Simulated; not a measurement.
# Formation energy of CsCl-type LuAu

Level of theory: DFT, r²SCAN, scalar-relativistic, no spin polarisation; plane waves to 500 eV with PAW datasets, Γ-centred 10×10×10 mesh, 0.05 eV Gaussian smearing; PAW files: the program's generated set soft_2.

The start was a prototype's sites filled with these elements; the Crystallography Open Database holds the compound in this structure.

It takes space group Pm-3m (No. 221, cubic). The conventional cell has a = 3.505 Å, b = 3.505 Å, c = 3.505 Å, α = 90.00°, β = 90.00°, γ = 90.00°. Lu (site symmetry m-3m) has 8 Au at 3.04 Å as nearest neighbours. Au (site symmetry m-3m) has 8 Lu at 3.04 Å as nearest neighbours. (Shells end 15 % past the nearest neighbour.)

The elements were computed in their standard states with the same datasets, cutoff and functional. Total energies depend on the potentials used, so only differences within one code and one set of settings carry meaning.

Energy of the relaxed cell (2 atoms, smearing extrapolated to zero): -27909.062 eV. Elements, in eV/atom: Lu -14743.697, Au -13163.509.

Task: What is the formation energy?

Result: [-27909.062 − (1 × -14743.697 + 1 × -13163.509)] / 2 = -0.93 eV/atom, or -90 kJ per mole of atoms.

The value is for 0 K, without zero-point energy. A negative value shows stability against the elements alone, not against other compounds or structures.

For elements this heavy, spin–orbit coupling would shift levels and gaps; it isn't included here.

Run time: the r2SCAN single point behind this (2 atoms in its input) took 18 s on 2 threads of Arm Neoverse V2, with a peak memory of 0.48 GiB. Launch command: `dft run input.yaml --threads 2 --pin off --max-ram 2662MiB --backend cpu --events-out ev --progress --plain --runs-dir out`. The host was shared, and the program was a development build.
